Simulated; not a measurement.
# ZnSe, relaxation

The command:

```bash
dft run input.yaml --threads 1 --pin off --max-ram 2560MiB --backend cpu --events-out ev --progress --plain --runs-dir out
```

input.yaml:

```yaml
crystal:
  lattice:
    - [3.581705, 0.0, 0.0]
    - [0.0, 3.581705, 0.0]
    - [0.0, 0.0, 3.581705]
  atoms:
    - { symbol: Zn, position: [0.5, 0.5, 0.5] }
    - { symbol: Se, position: [0.0, 0.0, 0.0] }
  symmetry: { tolerance: 0.0003 }
kpoints:
  mp_grid: { grid: [5, 5, 5], shift: [0, 0, 0] }
magnetization:
  spin_polarized: false
scf:
  occupations: { method: fixed }
  max_iter: 100
hamiltonian:
  pseudopotentials: { kind: paw }
  xc: pbe
basis:
  ecutwfc: 420
output:
  forces: true
  stress: true
  eigenvalues: true
relax:
  max_steps: 40
  cell: {}
```

Origin of the cell: a known structure type with other elements, at an estimated volume, so it need not be a known compound.

Output (shortened):

```
The last accepted step is kept in <dir> (removed where the run ends without a failure and the disk answers)
Pseudopotentials: kind: paw
Pseudopotential: Zn, paw, valence charge 12, recommended cutoff 420 eV (normal), Zn.paw
Pseudopotential: Se, paw, valence charge 16, recommended cutoff 420 eV (normal), Se.paw
Functional definition: PBE
  exchange = pbe_x(kappa = kappa, mu = beta*pi^2/3)
  correlation = pbe_c(beta = beta)
Crystal: 2 atoms, lattice volume = 45.948 Å³
Basis set: ecut = 420 eV, 895 PW (Γ), exchange–correlation on 48×48×48 points (8 copies of the dense FFT grid, shifted against one another)
Bands: 18, of which v1, the nominal top of the filled ones, is band 14 counted from 1 (13 counted from 0)
Symmetry: 48 space group operations
Space group: Pm-3m (ITA 221), of the structure as read, at distance tolerance 1.1e-3 Å
[… 5 lines left out …]
Initial density: superposition of atomic densities (neutral atoms: chi_scale 0, normalization atom), corrected by the library's trained network
Functional: x = pbe(κ = 0.804, μ = 0.219515), c = pbe(β = 0.066725)
SCF iter   1: F=—  HF=-8787.436938 eV  Δρ=1.15e-2  dr2=1.25e-1  defer=13
SCF iter   2: F=—  HF=-8787.404771 eV  Δρ=5.02e-3  dr2=2.24e-2  defer=16
SCF iter   3: F=—  HF=-8787.397835 eV  Δρ=1.21e-3  dr2=1.14e-3  defer=18
SCF iter   4: F=—  HF=-8787.397503 eV  Δρ=7.48e-4  dr2=1.27e-4  defer=18
SCF iter   5: F=—  HF=-8787.397557 eV  Δρ=4.42e-4  dr2=5.00e-5  defer=18
SCF iter   6: F=—  HF=-8787.397512 eV  Δρ=6.78e-5  dr2=1.56e-6  defer=1
SCF iter   7: F=—  HF=-8787.397477 eV  Δρ=2.12e-5  dr2=1.26e-7  defer=1
SCF iter   8: F=-8787.397477 eV  HF=-8787.397477 eV  Δρ=3.42e-6  dr2=3.89e-9
relax step   1: F+E_penalty+E_count = -8787.397477 eV  Δ(F+E_penalty+E_count) = +0.000e0 eV  max|allowed force component| = 0.0 eV/Å  Δτ_max = 0.0000 Å  P = -7.192 GPa  Ω = 45.948 Å³  (8 SCF […]
relax step   2: F+E_penalty+E_count = -8787.585430 eV  Δ(F+E_penalty+E_count) = -1.880e-1 eV  max|allowed force component| = 0.0 eV/Å  Δτ_max = 0.0000 Å  P = -1.164 GPa  Ω = 39.551 Å³  energy […]
relax step   3: F+E_penalty+E_count = -8787.588085 eV  Δ(F+E_penalty+E_count) = -2.656e-3 eV  max|allowed force component| = 0.0 eV/Å  Δτ_max = 0.0000 Å  P = +0.475 GPa  Ω = 38.517 Å³  energy […]
relax step   4: F+E_penalty+E_count = -8787.588417 eV  Δ(F+E_penalty+E_count) = -3.317e-4 eV  max|allowed force component| = 0.0 eV/Å  Δτ_max = 0.0000 Å  P = -0.017 GPa  Ω = 38.811 Å³  energy […]
WARN: a fill by count may have filled part of one level: at k-index 0 the highest filled band, 8.727513 eV, and the lowest empty band, 8.727513 eV, stand 1.243e-14 eV apart, within the solve's uncertainty, 4.472e-6 eV. […]
relax step   5: F+E_penalty+E_count = -8787.586534 eV  Δ(F+E_penalty+E_count) = +1.883e-3 eV  max|allowed force component| = 0.0 eV/Å  Δτ_max = 0.0000 Å  P = -0.026 GPa  Ω = 38.811 Å³  stress off target by 2.62e-2 GPa […]
SCF 5 converged in 7 iterations: F = -8787.586534 eV  dr2 = 2.17e-12
basis re-selected at this cell: Δ(F+E_penalty+E_count) = +1.883e-3 eV, ΔP = -0.010 GPa vs the last step (what re-selecting the basis moved, of the pressure what is left beyond the Pulay corre […]
SCF converged after 7 iterations
Free energy (F): -8787.586534 eV
Harris-Foulkes:  -8787.586534 eV  (|F-HF|=3.64e-12)
Internal energy: -8787.586534 eV  (E = F + TS)
E sigma→0 (E₀):  -8787.586534 eV
Fermi energy:    10.092440 eV
[… 15 lines left out …]
--- Forces (eV/Å), atoms counted from 1 ---
  atom   1  Zn     0.000000     0.000000     0.000000
  atom   2  Se     0.000000    -0.000000    -0.000000
  max |Σ_I F_I| component: 0.0 eV/Å
--- Stress (GPa, compression-positive) ---
       -0.026200      -0.000000      -0.000000
       -0.000000      -0.026200       0.000000
       -0.000000       0.000000      -0.026200
  P = ⅓ Tr σ = -0.0262 GPa (-0.262 kbar)
--- Relaxed structure (4 steps of the walk, 4 accepted, 1 SCFs on fresh bases) ---
  F+E_penalty+E_count = -8787.586534 eV   max|allowed force component| = 0.0 eV/Å   (the final SCF, on the basis selected at the relaxed cell)
```

Q: What went wrong?

A: It holds fixed occupations whatever the gap: `scf.occupations` typed as { method: fixed }. Self-consistency was reached. Its numbers aren't properties of the system.

The run took 2 s on 1 thread of Intel(R) Xeon(R) 6975P-C (Granite Rapids), with other jobs on the host, peak memory 0.35 GiB, from the program's own first density.
